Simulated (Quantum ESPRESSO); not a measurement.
## InAs (F-43m): zone-centre phonons

Aim: the zone-centre modes of InAs (F-43m).

Program: Quantum ESPRESSO 7.5. Level of theory: DFT LDA, scalar-relativistic, plane waves, GBRV ultrasoft pseudopotentials. Results are calculated unless marked as measured.

The database entry behind the starting cell differs from later determinations by our own check (about 0.4 % short), so it need not match the best structure at ambient conditions.

## Step 1: Set-up

Symmetry: F-43m, No. 216, cubic system. Conventional cell: a = 6.036 Å, b = 6.036 Å, c = 6.036 Å, α = 90.00°, β = 90.00°, γ = 90.00°. Nearest to In lie 4 As at 2.61 Å. Nearest to As lie 4 In at 2.61 Å. Farther neighbours are not listed.

As a file:

```
CELL_PARAMETERS angstrom
-3.01800 0.00000 3.01800
0.00000 3.01800 3.01800
-3.01800 3.01800 0.00000
ATOMIC_POSITIONS crystal
In 0.00000 0.00000 0.00000
As 0.25000 0.25000 0.25000
```

## Step 2: A probe with smearing

A cheap run with smearing and empty bands tells whether the crystal has a gap, which decides between fixed occupations and smearing later on.

Input file probe.in:

```
&control
   calculation = 'scf'
   prefix = 'x'
   outdir = './tmp'
   pseudo_dir = './pseudo'
   tprnfor = .true.
   tstress = .true.
   verbosity = 'high'
/
&system
   ibrav = 2
   celldm(1) = 11.40638689
   nat = 2
   ntyp = 2
   ecutwfc = 50.0
   ecutrho = 400.0
   occupations = 'smearing'
   smearing = 'gaussian'
   degauss = 0.01
/
&electrons
   conv_thr = 1.0d-07
   mixing_beta = 0.7
   electron_maxstep = 100
/
ATOMIC_SPECIES
 In    114.8180  In.upf
 As     74.9216  As.upf
ATOMIC_POSITIONS crystal
 In     0.000000000   0.000000000   0.000000000
 As     0.250000000   0.250000000   0.250000000
K_POINTS automatic
 6 6 6 1 1 1
```

Command:

```
$ OMP_NUM_THREADS=1 mpirun -n 4 pw.x -nk 4 -in probe.in > probe.out
```

The log of the run:

```text
[banners, grids, parts of the stress and lines that vanish by symmetry left out]
Program PWSCF v.7.5
     bravais-lattice index     =            2
     lattice parameter (alat)  =      11.4064  a.u.
[...]
kinetic-energy cutoff     =      50.0000  Ry
     charge density cutoff     =     400.0000  Ry
     scf convergence threshold =      1.0E-07
[...]
Exchange-correlation= SLA  PZ   NOGX NOGC
                           (   1   1   0   0   0   0   0)
[...]
24 Sym. Ops. (no inversion) found
[...]
(     0          1          0      )
                  (     0          0          1      )
[...]
(  0.0000000  1.0000000  0.0000000 )
                  (  0.0000000  0.0000000  1.0000000 )
[...]
(     1          0         -1      )
                  (     0          0         -1      )
[...]
(  0.0000000  1.0000000  0.0000000 )
[...]
(    -1          0          1      )
                  (    -1          0          0      )
[...]
(  0.0000000  0.0000000  1.0000000 )
                  (  0.0000000 -1.0000000  0.0000000 )
[...]
number of k points=    28  Gaussian smearing, width (Ry)=  0.0100
[...]
End of self-consistent calculation
[...]
the Fermi energy is     6.6995 ev
!    total energy              =    -172.95097316 Ry
[...]
convergence has been achieved in   7 iterations
[...]
atom    1 type  1   force =     0.00000000    0.00000000    0.00000000
     atom    2 type  2   force =     0.00000000    0.00000000   -0.00000000
[...]
Total force =     0.000000     Total SCF correction =     0.000000
[...]
total   stress  (Ry/bohr**3)                   (kbar)     P=       -1.27
[...]
XML data file, charge density, pseudopotentials, collected wavefunctions

   JOB DONE.
```

Run time: 5.6 s. Hardware: 4 MPI ranks of Arm Neoverse V2, shared host.

Numbers from this step:

| Item | Value |
| --- | --- |
| volume per atom | 27.49 Å³ |
| pressure | -0.127 GPa |
| gap on the k-mesh | 0.7922 eV |

A gap of 0.79 eV opens on this mesh, so the crystal is taken as an insulator; the start stands at -0.13 GPa.

## Step 3: Relaxing the cell and atoms

The relaxation runs at a cutoff a fifth above that of the response, since stress converges more slowly with the basis than frequencies do. Forces and stress are brought to rest with tight thresholds.

Input file relax.in:

```
&control
   calculation = 'vc-relax'
   prefix = 'x'
   outdir = './tmp'
   pseudo_dir = './pseudo'
   tprnfor = .true.
   tstress = .true.
   forc_conv_thr = 2.0d-05
   etot_conv_thr = 1.0d-07
   nstep = 40
/
&system
   ibrav = 2
   celldm(1) = 11.40638689
   nat = 2
   ntyp = 2
   ecutwfc = 60
   ecutrho = 480.0
   occupations = 'fixed'
   nbnd = 11
/
&electrons
   conv_thr = 1.0d-11
   mixing_beta = 0.7
   electron_maxstep = 100
/
&ions
/
&cell
   press_conv_thr = 0.2
/
ATOMIC_SPECIES
 In    114.8180  In.upf
 As     74.9216  As.upf
ATOMIC_POSITIONS crystal
 In     0.000000000   0.000000000   0.000000000
 As     0.250000000   0.250000000   0.250000000
K_POINTS automatic
 8 8 8 1 1 1
```

Command:

```
$ OMP_NUM_THREADS=1 mpirun -n 4 pw.x -nk 4 -in relax.in > relax.out
```

The log of the run:

```text
[banners, grids, parts of the stress and lines that vanish by symmetry left out]
[banner, memory and clock lines left out]
Program PWSCF v.7.5

[...]
kinetic-energy cutoff     =      60.0000  Ry
     charge density cutoff     =     480.0000  Ry
     scf convergence threshold =      1.0E-11
[...]
energy convergence thresh.=      1.0E-07
     force convergence thresh. =      2.0E-05
     press convergence thresh. =      2.0E-01
     Exchange-correlation= SLA  PZ   NOGX NOGC
                           (   1   1   0   0   0   0   0)
[...]
24 Sym. Ops. (no inversion) found
[...]
number of k points=    60
[...]
c_bands:  1 eigenvalues not converged
[...]
End of self-consistent calculation
[...]
highest occupied, lowest unoccupied level (ev):     6.3350    6.9095
!    total energy              =    -172.95185758 Ry
[...]
convergence has been achieved in  11 iterations
[...]
atom    1 type  1   force =     0.00000000    0.00000000    0.00000000
     atom    2 type  2   force =    -0.00000000    0.00000000   -0.00000000
     Total force =     0.000000     Total SCF correction =     0.000000
[...]
total   stress  (Ry/bohr**3)                   (kbar)     P=       -5.77
[...]
number of bfgs steps    =   0
[...]
CELL_PARAMETERS (alat= 11.40638689)
[...]
ATOMIC_POSITIONS (crystal)
In               0.0000000000        0.0000000000        0.0000000000
As               0.2500000000        0.2500000000        0.2500000000
[...]
New effective cutoffs (rho, wfc):  480.37   60.12
[...]
End of self-consistent calculation
[...]
highest occupied, lowest unoccupied level (ev):     6.3710    6.9531
!    total energy              =    -172.95189362 Ry
[...]
convergence has been achieved in   7 iterations
[...]
atom    1 type  1   force =     0.00000000    0.00000000    0.00000000
     atom    2 type  2   force =     0.00000000    0.00000000    0.00000000
     Total force =     0.000000     Total SCF correction =     0.000000
[...]
total   stress  (Ry/bohr**3)                   (kbar)     P=       -4.11
[...]
number of bfgs steps    =   1
[...]
CELL_PARAMETERS (alat= 11.40638689)
[...]
ATOMIC_POSITIONS (crystal)
In               0.0000000000        0.0000000000        0.0000000000
As               0.2500000000        0.2500000000        0.2500000000
[...]
New effective cutoffs (rho, wfc):  481.79   60.29
[...]
End of self-consistent calculation
[...]
highest occupied, lowest unoccupied level (ev):     6.4254    7.0191
!    total energy              =    -172.95192365 Ry
[...]
convergence has been achieved in   8 iterations
[...]
atom    1 type  1   force =     0.00000000    0.00000000    0.00000000
     atom    2 type  2   force =    -0.00000000   -0.00000000   -0.00000000
     Total force =     0.000000     Total SCF correction =     0.000000
[...]
total   stress  (Ry/bohr**3)                   (kbar)     P=       -1.57
[...]
number of bfgs steps    =   2
[...]
CELL_PARAMETERS (alat= 11.40638689)
[...]
ATOMIC_POSITIONS (crystal)
[...]
New effective cutoffs (rho, wfc):  482.66   60.40
[...]
End of self-consistent calculation
[...]
highest occupied, lowest unoccupied level (ev):     6.4591    7.0599
!    total energy              =    -172.95192581 Ry
[...]
convergence has been achieved in   8 iterations
[...]
atom    1 type  1   force =    -0.00000000   -0.00000000   -0.00000000
     atom    2 type  2   force =    -0.00000000    0.00000000   -0.00000000
     Total force =     0.000000     Total SCF correction =     0.000000
[...]
total   stress  (Ry/bohr**3)                   (kbar)     P=        0.02
[...]
number of bfgs steps    =   3
[...]
small trust_radius: resetting bfgs history
[...]
CELL_PARAMETERS (alat= 11.40638689)
[...]
ATOMIC_POSITIONS (crystal)
[...]
New effective cutoffs (rho, wfc):  482.66   60.40
[...]
End of self-consistent calculation
[...]
highest occupied, lowest unoccupied level (ev):     6.4589    7.0598
!    total energy              =    -172.95192581 Ry
[...]
convergence has been achieved in   4 iterations
[...]
atom    1 type  1   force =    -0.00000000    0.00000000   -0.00000000
     atom    2 type  2   force =    -0.00000000    0.00000000   -0.00000000
     Total force =     0.000000     Total SCF correction =     0.000000
[...]
total   stress  (Ry/bohr**3)                   (kbar)     P=        0.02
[...]
bfgs converged in   5 scf cycles and   4 bfgs steps
[...]
End of BFGS Geometry Optimization
     Final enthalpy           =    -172.9519258079 Ry
     File ./tmp/x.bfgs deleted, as requested
[...]
CELL_PARAMETERS (alat= 11.40638689)
[...]
ATOMIC_POSITIONS (crystal)
In              -0.0000000000        0.0000000000       -0.0000000000
As               0.2500000000        0.2500000000        0.2500000000
[...]
Final scf calculation at the relaxed structure.
[...]
kinetic-energy cutoff     =      60.0000  Ry
     charge density cutoff     =     480.0000  Ry
     scf convergence threshold =      1.0E-13
[...]
press convergence thresh. =      2.0E-01
     Exchange-correlation= SLA  PZ   NOGX NOGC
                           (   1   1   0   0   0   0   0)
[...]
24 Sym. Ops. (no inversion) found
[...]
number of k points=    60
[...]
c_bands:  1 eigenvalues not converged
     c_bands:  1 eigenvalues not converged
     c_bands:  1 eigenvalues not converged
     c_bands:  1 eigenvalues not converged
     c_bands:  1 eigenvalues not converged
[...]
End of self-consistent calculation
[...]
highest occupied, lowest unoccupied level (ev):     6.4589    7.0598
!    total energy              =    -172.95182007 Ry
[...]
convergence has been achieved in  12 iterations
[...]
atom    1 type  1   force =     0.00000000   -0.00000000   -0.00000000
     atom    2 type  2   force =    -0.00000000    0.00000000    0.00000000
     Total force =     0.000000     Total SCF correction =     0.000000
[...]
total   stress  (Ry/bohr**3)                   (kbar)     P=        0.32
[...]
XML data file, charge density, pseudopotentials, collected wavefunctions
```

The job ended after 59 s (4 MPI ranks; 3.9 min of CPU time).

The steps of the relaxation:

| step | energy less that of the first step (eV) | largest force (eV/Å) | pressure (GPa) | volume (Å³) |
| --- | --- | --- | --- | --- |
| 1 | 0.0000 | 0.0000 | -0.58 | 54.98 |
| 2 | -0.0005 | 0.0000 | -0.41 | 54.82 |
| 3 | -0.0009 | 0.0000 | -0.16 | 54.57 |
| 4 | -0.0009 | 0.0000 | 0.00 | 54.43 |
| 5 | -0.0009 | 0.0000 | 0.00 | 54.43 |
| 6 | 0.0005 | 0.0000 | 0.03 | 54.43 |

| conventional cell, symmetrised | before | after | change |
| --- | --- | --- | --- |
| a (Å) | 6.036 | 6.016 | -0.3 % |
| b (Å) | 6.036 | 6.016 | -0.3 % |
| c (Å) | 6.036 | 6.016 | -0.3 % |
| volume (Å³/atom) | 27.49 | 27.21 | -1.0 % |

The relaxed structure:

```xyz
2
Lattice="-3.0079 0.0000 3.0079 0.0000 3.0079 3.0079 -3.0079 3.0079 0.0000" Properties=species:S:1:pos:R:3 pbc="T T T"
In    0.0000    0.0000    0.0000
As   -1.5039    1.5039    1.5039
```

The last row of the table of steps is pw.x's closing run on a basis chosen anew for the final cell, so its energy can jump.

Read from the output:

| Item | Value |
| --- | --- |
| volume per atom | 27.21 Å³ |
| pressure | 0.032 GPa |
| gap on the k-mesh | 0.6009 eV |

The volume changes by -1.0 % from the cell with which this run began.

## Step 4: Ground state

The response is built on this ground state, so it is converged far tighter than an energy would need. With a gap, occupations are fixed, which also allows the response to an electric field.

Input file scf.in:

```
&control
   calculation = 'scf'
   prefix = 'x'
   outdir = './tmp'
   pseudo_dir = './pseudo'
   tprnfor = .true.
   tstress = .true.
/
&system
   ibrav = 2
   celldm(1) = 11.36812079
   nat = 2
   ntyp = 2
   ecutwfc = 50.0
   ecutrho = 400.0
   occupations = 'fixed'
   nbnd = 11
/
&electrons
   conv_thr = 1.0d-12
   mixing_beta = 0.7
   electron_maxstep = 100
/
ATOMIC_SPECIES
 In    114.8180  In.upf
 As     74.9216  As.upf
ATOMIC_POSITIONS crystal
 In     0.000000000   0.000000000   0.000000000
 As     0.250000000   0.250000000   0.250000000
K_POINTS automatic
 8 8 8 1 1 1
```

Command:

```
$ OMP_NUM_THREADS=1 mpirun -n 4 pw.x -nk 4 -in scf.in > scf.out
```

The log of the run:

```text
[banners, grids, parts of the stress and lines that vanish by symmetry left out]
[banner, memory and clock lines left out]
Program PWSCF v.7.5

[...]
kinetic-energy cutoff     =      50.0000  Ry
     charge density cutoff     =     400.0000  Ry
     scf convergence threshold =      1.0E-12
[...]
Exchange-correlation= SLA  PZ   NOGX NOGC
                           (   1   1   0   0   0   0   0)
[...]
24 Sym. Ops. (no inversion) found
[...]
number of k points=    60
[...]
c_bands:  1 eigenvalues not converged
[...]
End of self-consistent calculation
[...]
highest occupied, lowest unoccupied level (ev):     6.4594    7.0601
!    total energy              =    -172.95095314 Ry
[...]
convergence has been achieved in  11 iterations
[...]
atom    1 type  1   force =     0.00000000    0.00000000   -0.00000000
     atom    2 type  2   force =     0.00000000    0.00000000    0.00000000
     Total force =     0.000000     Total SCF correction =     0.000000
[...]
total   stress  (Ry/bohr**3)                   (kbar)     P=        3.65
[...]
XML data file, charge density, pseudopotentials, collected wavefunctions
```

Run time: 12 s. Hardware: 4 MPI ranks; 48 s of CPU time.

Numbers from this step:

* pressure: 0.365 GPa
* gap on the k-mesh: 0.6007 eV

The cell stands at 0.36 GPa, so the frequencies below are those of a cell under stress.

(Part 1 of 4 ends here.)

[Host names and launcher messages were left out of these logs when they were recorded.]

[Logs are printed without paths, hosts, clocks, repeated set-up lines and the standing remarks that a program may print on its own settings, such as how far it seeks lower states.]

[Hosts, paths, dates, database ids (printed as entryN), source tags and the programs' standing remarks are cut or masked in the printed files.]
